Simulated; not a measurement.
Computed with DFT PBE, scalar-relativistic, plane waves, PAW. All cells share a 420 eV cutoff and Γ-centred k meshes spaced at most about 0.3 Å⁻¹ (about 0.25 or finer for metals, 2π included). No spin polarisation.

All energies are static (0 K, no zero-point motion).

Two forms of Mo5Ru were relaxed alike.

A.

```cif
data_structure
_symmetry_space_group_name_H-M 'P-3m1'
_symmetry_Int_Tables_number 164
_cell_length_a 2.7689
_cell_length_b 2.7689
_cell_length_c 14.1665
_cell_angle_alpha 90.000
_cell_angle_beta 90.000
_cell_angle_gamma 120.000
_cell_volume 94.06
loop_
_atom_site_label
_atom_site_type_symbol
_atom_site_symmetry_multiplicity
_atom_site_Wyckoff_symbol
_atom_site_fract_x
_atom_site_fract_y
_atom_site_fract_z
_atom_site_occupancy
Mo1 Mo 2 d 0.33333 0.66667 0.84303 1
Mo2 Mo 2 d 0.66667 0.33333 0.67070 1
Mo3 Mo 1 b 0.00000 0.00000 0.50000 1
Ru1 Ru 1 a 0.00000 0.00000 0.00000 1
```

B.

```cif
data_structure
_symmetry_space_group_name_H-M 'P-6m2'
_symmetry_Int_Tables_number 187
_cell_length_a 2.7634
_cell_length_b 2.7634
_cell_length_c 14.2103
_cell_angle_alpha 90.000
_cell_angle_beta 90.000
_cell_angle_gamma 120.000
_cell_volume 93.98
loop_
_atom_site_label
_atom_site_type_symbol
_atom_site_symmetry_multiplicity
_atom_site_Wyckoff_symbol
_atom_site_fract_x
_atom_site_fract_y
_atom_site_fract_z
_atom_site_occupancy
Mo1 Mo 2 g 0.00000 0.00000 0.82812 1
Mo2 Mo 1 c 0.33333 0.66667 0.00000 1
Mo3 Mo 2 h 0.33333 0.66667 0.34447 1
Ru1 Ru 1 b 0.00000 0.00000 0.50000 1
```

Question: Which form is favoured at zero pressure, and by what margin per atom?

Answer: They are level within the accuracy (6 meV/atom apart, with B the lower in these runs). A has Mo and Ru ordered on fcc sites, space group P-3m1 (No. 164), 15.7 Å³/atom and no gap on its mesh; B has Mo and Ru ordered on hcp sites, space group P-6m2 (No. 187), 15.7 Å³/atom and no gap. Even the lower one lies +0.31 eV/atom against the reference forms of the elements (uncorrected), so neither is stable at this level. In A, Mo on a site of symmetry 3m is surrounded by 3 Ru at 2.74 Å and 9 Mo at 2.77–2.92 Å; Mo on a second site of symmetry 3m is surrounded by 12 Mo at 2.77–2.92 Å; around Ru lie 6 Mo at 2.74 Å and 6 Ru at 2.77 Å; 1 more site not described. In B, around Mo on a site of symmetry 3m lie 12 Mo at 2.76–2.93 Å; Mo on a site of symmetry -6m2 has 12 Mo at 2.76–2.92 Å; around Ru lie 6 Mo at 2.73 Å and 6 Ru at 2.76 Å; 1 more site not described. Both come from invented guesses. The lowest form computed isn't among them: it has Mo and Ru ordered on fcc sites, space group P4/mmm (No. 123), 15.7 Å³/atom and lies 72 meV/atom below the best shown.

For metals, differences of a few meV/atom aren't resolved. Cells relaxed within their symmetry can be saddle points. Some candidate types were left out of the draw beforehand, so a known form may be missing.
